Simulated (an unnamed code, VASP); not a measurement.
## Two plane-wave programs on ZrS2

Contents of INCAR:

```
SYSTEM = ZrS2
PREC = Accurate ; ENCUT = 520
EDIFF = 1E-6 ; ISMEAR = -1
SIGMA = 0.02 ; LREAL = .False.
LASPH = .True. ; NELM = 100
ALGO = Fast ; ISIF = 2
LWAVE = .False. ; LCHARG = .False.
GGA = PS ; NBANDS = 19
```

The input KPOINTS:

```
Automatic mesh
0
Gamma
  6 6 6
  0 0 0
```

Contents of POSCAR:

```
ZrS2
1.0
    0.0000000000      3.1283643914      3.1283643914
    3.1283643914      0.0000000000      3.1283643914
    3.1283643914      3.1283643914      0.0000000000
Zr S
1 2
Direct
    0.0000000000      0.0000000000      0.0000000000
    0.2500000000      0.2500000000      0.2500000000
    0.7500000000      0.7500000000      0.7500000000
```

Input for the unnamed code:

```yaml
crystal:
  lattice:
    - [0.0, 3.1283643914, 3.1283643914]
    - [3.1283643914, 0.0, 3.1283643914]
    - [3.1283643914, 3.1283643914, 0.0]
  atoms:
    - { symbol: Zr, position: [0.0, 0.0, 0.0] }
    - { symbol: S, position: [0.25, 0.25, 0.25] }
    - { symbol: S, position: [0.75, 0.75, 0.75] }
kpoints:
  mp_grid: { grid: [6, 6, 6] }
hamiltonian:
  xc: pbesol
scf:
  occupations: { method: fermi_dirac, width: 0.02 }
  n_extra_bands: 4
output:
  forces: true
  stress: true
  eigenvalues: true
basis:
  ecutwfc: 900
```

Alike in both runs: task single point; functional PBEsol; k mesh 6 × 6 × 6; occupations fermi-dirac, width 0.02 eV; no spin polarisation.

```csv
,VASP,unnamed code
version,VASP 6.6.1,unnamed code
potentials or method,"VASP PAW PBE potentials, release 64 (Zr_sv, S)",plane waves
plane-wave cutoff (eV),520,900
valence electrons in the cell,24,24
```

```tsv
	VASP	unnamed code	unnamed code less VASP
pressure (GPa)	-3.5	-3.5	-0.06
```

The functional is the same, so the differences come from potentials, cutoffs and numerics.

Caveats: the PAW data sets were made with another functional, which shifts forces and pressure a little (VASP).

Cost of the runs:

|  | unnamed code | VASP |
| --- | --- | --- |
| wall time | 0.93 s | not given |
| run on | 4 threads | 1 core |
| processor | not recorded | Intel Xeon Platinum 8175M (Skylake/Cascade Lake) |
| launch command | `dft run input.yaml --threads 4 --pin off --max-ram 3686MiB --backend cpu --events-out ev --progress --plain --runs-dir out` | `mpirun -np 1 vasp_std > vasp.out` |

Each time is that of a single run on a host shared with other jobs, which can slow it. A time includes anything else that the run computed. The unnamed code was a development build.
